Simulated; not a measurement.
Theory: DFT PBE, scalar-relativistic, plane waves, PAW. Settings: cutoff 420 eV, Γ-centred meshes spaced at most about 0.3 Å⁻¹, and about 0.25 Å⁻¹ or finer for metals (2π included), Gaussian smearing. No spin polarisation.

These are static total energies at zero pressure.

Two relaxed structures of CdHg3S4:

A.

```yaml
crystal:
  lattice:
    - [5.97350, 0.00000, 0.00000]
    - [0.00000, 5.97350, 0.00000]
    - [0.00000, 0.00000, 5.97350]
  atoms:
    - { symbol: Cd, position: [0.00000, 0.00000, 0.00000] }
    - { symbol: Hg, position: [0.00000, 0.50000, 0.50000] }
    - { symbol: Hg, position: [0.50000, 0.00000, 0.50000] }
    - { symbol: Hg, position: [0.50000, 0.50000, 0.00000] }
    - { symbol: S, position: [0.75160, 0.75160, 0.24840] }
    - { symbol: S, position: [0.75160, 0.24840, 0.75160] }
    - { symbol: S, position: [0.24840, 0.75160, 0.75160] }
    - { symbol: S, position: [0.24840, 0.24840, 0.24840] }
```

B.

```yaml
crystal:
  lattice:
    - [-2.98649, 2.98649, 5.97388]
    - [2.98649, -2.98649, 5.97388]
    - [2.98649, 2.98649, -5.97388]
  atoms:
    - { symbol: Cd, position: [0.00000, 0.00000, 0.00000] }
    - { symbol: Hg, position: [0.50000, 0.50000, 0.00000] }
    - { symbol: Hg, position: [0.25000, 0.75000, 0.50000] }
    - { symbol: Hg, position: [0.75000, 0.25000, 0.50000] }
    - { symbol: S, position: [0.62753, 0.62753, 0.50345] }
    - { symbol: S, position: [0.12408, 0.12408, 0.49655] }
    - { symbol: S, position: [0.87592, 0.37247, 0.00000] }
    - { symbol: S, position: [0.37247, 0.87592, 0.00000] }
```

Problem. Which placement of the atoms is lower in energy, and by how much?

Solution. They are level within the accuracy (under 1 meV/atom apart). The two share one framework of sites and differ in which element sits where. A has Cd and Hg ordered on zinc blende sites, space group P-43m (No. 215), 26.6 Å³/atom and no gap on its mesh; B has Cd and Hg ordered on zinc blende sites, space group I-42m (No. 121), 26.6 Å³/atom and no gap. Counting S atoms around Cd and Hg (those within 1.25 times the shortest such distance or 1.15 times the sum of covalent radii, 1.27 where that leaves under three), A and B both have Cd 4, Hg 4. In A, around Cd lie 4 S at 2.57 Å; Hg is surrounded by 4 S at 2.59 Å; S has 1 Cd at 2.57 Å and 3 Hg at 2.59 Å. In B, Cd is surrounded by 4 S at 2.57 Å; Hg on a site of symmetry -42m is surrounded by 4 S at 2.59 Å; around S lie 1 Cd at 2.57 Å and 3 Hg at 2.59 Å; 1 more site not described. Both come from invented guesses. Shaken at random and relaxed again, A came back.

The k mesh leaves some 4 meV/atom of noise in the energy of each metallic cell. Spin–orbit coupling, which can matter for Hg, is left out. Cells without such a test can be saddle points.
